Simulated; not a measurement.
Polymorphs of TiMoSe₄

Computed with DFT PBE, scalar-relativistic, plane waves, PAW. Settings: cutoff 420 eV, Γ-centred meshes spaced at most about 0.3 Å⁻¹, and about 0.25 Å⁻¹ or finer for metals (2π included), Gaussian smearing. No spin polarisation.

Formation energies are uncorrected and refer to the elements' standard structures at the same level.

Temperature and zero-point effects are left out. The comparison covers the computed candidates alone. The k mesh leaves some 4 meV/atom of noise in the energy of each metallic cell. No dispersion correction is applied, so the spacing and binding between layers, chains or molecules are poorly described (P3m1, P-6m2 at 24.0 Å³/atom, P-3m1, P2/m), and this can change margins and order among such cells. The reference form of Se is held partly by dispersion forces, which this level lacks.

Invented guesses were relaxed alike, and ends that match in structure were merged. ΔE counts from the first row. Coordination counts Se atoms around Mo and Ti (those within 1.25 times the shortest such distance or 1.15 times the sum of covalent radii). The ends were matched against large subsets of the Crystallography Open Database and the Materials Project, so a missing match doesn't prove that a structure is unreported.

```
#                         reached from  type and space group  atoms  Å³/atom  coordination  ΔE (meV/atom)  gap on mesh (eV)  in databases
1  a cell proposed by chemical analogy        P3m1 (No. 156)      6     24.4    Ti 6, Mo 6              0              0.00      no match
2                  NbWSe4 type (P-6m2)       P-6m2 (No. 187)      6     24.0    Ti 6, Mo 6             53              0.00      no match
3                  TaWSe4 type (P-6m2)       P-6m2 (No. 187)      6     24.0    Ti 6, Mo 6             54              0.00      no match
4  a cell proposed by chemical analogy       P-3m1 (No. 164)      6     23.2    Ti 6, Mo 6            117              0.00      no match
5  a cell proposed by chemical analogy         P2/m (No. 10)      6     23.1    Ti 6, Mo 6            123              0.00      no match
```

The lowest: Space group P3m1 (No. 156), trigonal, a = 3.407 Å, c = 14.530 Å. Ti is surrounded by 6 Se at 2.54 Å; Mo has 6 Se at 2.56 Å; Se on its first site is surrounded by 3 Ti at 2.54 Å; Se on its second site is surrounded by 3 Ti at 2.54 Å; Se on its third site is surrounded by 3 Mo at 2.56 Å; 1 more site not described. Its energy over the elements is −0.88 eV/atom. It lies below the elements, which doesn't yet make it stable against other compounds or structures. An observed structure of this formula, if there is one, may be missing.

```
Ti Mo Se
1.0
     3.40746    0.00000    0.00000
    -1.70373    2.95095    0.00000
     0.00000    0.00000   14.53017
Ti Mo Se
1 1 4
Direct
  0.00000 0.00000 0.00104
  0.33333 0.66667 0.49897
  0.33333 0.66667 0.11157
  0.66667 0.33333 0.89049
  0.00000 0.00000 0.38613
  0.00000 0.00000 0.61181
```

The second: Space group P-6m2 (No. 187), hexagonal, a = 3.402 Å, c = 14.340 Å. Ti has 6 Se at 2.56 Å; Mo has 6 Se at 2.56 Å; around Se on its first site lie 3 Ti at 2.56 Å; Se on its second site is surrounded by 3 Mo at 2.56 Å. Counting Se atoms around Mo and Ti, the first and the second both have Ti 6, Mo 6. Cells relaxed within their symmetry can be saddle points. Some types were kept out of the candidates beforehand, so the set may lack a known form.
